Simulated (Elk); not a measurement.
**Band table of a virtual crystal with nuclear charges 82.35**

```
cell (Å)
  -2.0316 2.0316 2.0316
  2.0316 -2.0316 2.0316
  2.0316 2.0316 -2.0316
atom  nuclear charge  fractional position
  1  82.35  0.0000 0.0000 0.0000
```

The cell is a prototype at a set volume, not relaxed; it needn't be the stable phase.

All numbers are PBE results (scalar-relativistic) from Elk 11.2.3 (with local patches), with a Γ-centred 13×13×13 k mesh, Fermi–Dirac smearing of 0.082 eV, R·Kmax = 7.5, lmax = 8, sphere radii Z=82.35 2.60 bohr, no spin polarisation. Methods: all-electron APW+lo with Dirac cores.

Fractional nuclear charges stand for the mean of neighbouring elements (virtual-crystal approximation).

Spin–orbit coupling is left out of the bands (the Dirac cores keep it), which matters for the heavy atoms. Elk's basis wasn't converged run by run.

Path points, in fractions of the reciprocal vectors: Γ (0.000, 0.000, 0.000), H (0.500, -0.500, 0.500), N (0.000, 0.000, 0.500), P (0.250, 0.250, 0.250). The distance column jumps between branches of the path. Levels in eV from the Fermi level; bands 1 to 11, counted from the lowest band of the run. The gap is zero.

```
# k(1/Å) point b1 b2 b3 b4 b5 b6 b7 b8 b9 b10 b11
0.000 Γ -18.97 -18.97 -18.97 -18.82 -18.82 -11.76 6.04 6.04 6.04 9.67 11.08
0.155 - -18.96 -18.96 -18.96 -18.82 -18.82 -11.67 5.25 5.74 5.74 10.21 10.40
0.309 - -18.94 -18.94 -18.94 -18.83 -18.81 -11.40 3.81 4.96 4.96 8.96 10.51
0.464 - -18.93 -18.93 -18.92 -18.85 -18.82 -10.97 2.40 3.92 3.92 7.81 10.82
0.619 - -18.90 -18.90 -18.88 -18.87 -18.82 -10.37 1.17 2.84 2.84 6.82 11.48
0.773 - -18.90 -18.88 -18.88 -18.85 -18.85 -9.64 0.18 1.82 1.82 6.00 12.40
0.928 - -18.93 -18.88 -18.84 -18.84 -18.82 -8.83 -0.54 0.94 0.94 5.33 10.34
1.082 - -18.95 -18.91 -18.81 -18.81 -18.78 -7.99 -0.96 0.22 0.22 4.82 8.11
1.237 - -18.97 -18.95 -18.78 -18.78 -18.76 -7.26 -1.06 -0.31 -0.31 4.46 6.17
1.392 - -18.98 -18.97 -18.75 -18.75 -18.74 -6.77 -0.89 -0.64 -0.64 4.25 4.74
1.546 H -18.98 -18.98 -18.74 -18.74 -18.74 -6.60 -0.75 -0.75 -0.75 4.17 4.17
1.703 - -18.97 -18.97 -18.75 -18.75 -18.74 -6.76 -1.04 -0.64 -0.50 4.38 4.63
1.859 - -18.96 -18.96 -18.79 -18.77 -18.74 -7.17 -1.70 -0.31 0.12 5.02 5.76
2.015 - -18.95 -18.92 -18.86 -18.80 -18.75 -7.65 -2.42 0.21 0.94 6.09 7.27
2.171 - -18.93 -18.92 -18.89 -18.82 -18.74 -8.08 -3.06 0.88 1.84 7.51 9.04
2.327 - -18.96 -18.93 -18.85 -18.83 -18.73 -8.42 -3.55 1.62 2.80 8.32 9.63
2.484 - -19.00 -18.93 -18.83 -18.83 -18.73 -8.63 -3.85 2.28 3.75 7.26 8.54
2.640 N -19.00 -18.94 -18.82 -18.81 -18.73 -8.70 -3.96 2.56 4.31 6.57 8.11
2.796 - -19.01 -18.94 -18.83 -18.82 -18.74 -9.01 -3.46 2.68 4.39 6.65 8.18
2.952 - -19.00 -18.94 -18.84 -18.82 -18.78 -9.66 -2.24 3.03 4.60 6.91 8.37
3.108 - -18.99 -18.94 -18.83 -18.82 -18.82 -10.36 -0.61 3.58 4.93 7.35 8.70
3.265 - -18.98 -18.95 -18.87 -18.83 -18.82 -10.95 1.24 4.30 5.32 7.99 9.17
3.421 - -18.97 -18.95 -18.92 -18.82 -18.82 -11.40 3.20 5.08 5.69 8.86 9.78
3.577 - -18.97 -18.96 -18.95 -18.82 -18.82 -11.67 5.05 5.75 5.95 9.93 10.52
3.733 Γ -18.97 -18.97 -18.97 -18.82 -18.82 -11.76 6.04 6.04 6.04 9.67 11.08
3.891 - -18.97 -18.97 -18.95 -18.82 -18.82 -11.66 5.01 5.86 5.86 10.27 10.27
4.048 - -18.96 -18.96 -18.91 -18.82 -18.82 -11.39 3.19 5.23 5.23 9.71 9.71
4.206 - -18.96 -18.96 -18.87 -18.83 -18.83 -10.94 1.40 4.19 4.19 9.86 9.86
4.363 - -18.97 -18.97 -18.83 -18.83 -18.83 -10.34 -0.18 2.99 2.99 10.51 10.51
4.521 - -18.96 -18.96 -18.82 -18.82 -18.79 -9.64 -1.43 1.81 1.81 11.48 11.48
4.679 - -18.95 -18.95 -18.82 -18.82 -18.79 -8.94 -2.22 0.74 0.74 12.66 12.66
4.836 - -18.93 -18.93 -18.82 -18.82 -18.82 -8.41 -2.39 -0.20 -0.20 13.94 13.94
4.994 - -18.90 -18.90 -18.86 -18.81 -18.81 -8.18 -1.83 -0.98 -0.98 15.12 15.12
5.072 P -18.88 -18.88 -18.88 -18.81 -18.81 -8.16 -1.30 -1.30 -1.30 15.47 15.47
5.151 - -18.91 -18.87 -18.87 -18.81 -18.81 -8.17 -1.57 -1.57 -0.64 14.66 15.42
5.309 - -18.96 -18.86 -18.86 -18.82 -18.82 -8.22 -1.98 -1.98 0.94 12.24 13.84
5.466 - -18.97 -18.86 -18.86 -18.80 -18.80 -8.22 -2.19 -2.19 2.69 9.92 11.84
5.624 - -18.96 -18.87 -18.87 -18.79 -18.79 -8.12 -2.20 -2.20 4.05 8.36 9.93
5.781 - -18.92 -18.90 -18.90 -18.77 -18.77 -7.90 -2.03 -2.03 3.64 8.20 8.20
5.939 - -18.93 -18.93 -18.86 -18.76 -18.76 -7.56 -1.71 -1.71 2.14 6.67 6.67
6.097 - -18.96 -18.96 -18.81 -18.75 -18.75 -7.15 -1.30 -1.30 0.69 5.40 5.40
6.254 - -18.98 -18.98 -18.76 -18.75 -18.75 -6.76 -0.92 -0.92 -0.35 4.51 4.51
6.412 H -18.98 -18.98 -18.74 -18.74 -18.74 -6.60 -0.75 -0.75 -0.75 4.17 4.17
7.751 P -18.88 -18.88 -18.88 -18.81 -18.81 -8.16 -1.30 -1.30 -1.30 15.47 15.47
7.828 - -18.91 -18.89 -18.86 -18.81 -18.81 -8.18 -1.79 -1.23 -0.77 14.94 15.02
7.983 - -18.95 -18.90 -18.82 -18.82 -18.81 -8.29 -2.62 -0.74 0.40 12.72 13.55
8.137 - -18.98 -18.91 -18.82 -18.81 -18.78 -8.46 -3.27 0.17 1.69 10.41 11.58
8.292 - -19.00 -18.93 -18.82 -18.81 -18.75 -8.61 -3.71 1.32 3.02 8.32 9.71
8.447 - -19.01 -18.94 -18.82 -18.81 -18.73 -8.69 -3.93 2.37 4.12 6.82 8.34
8.524 N -19.00 -18.94 -18.82 -18.81 -18.73 -8.70 -3.96 2.56 4.31 6.57 8.11
```

Cost: the Elk run behind this took 15 s of wall time on one thread of Intel Xeon Platinum 8488C (Sapphire Rapids). The command was `OMP_NUM_THREADS=1 elk`. The host was shared, so the time is rough.
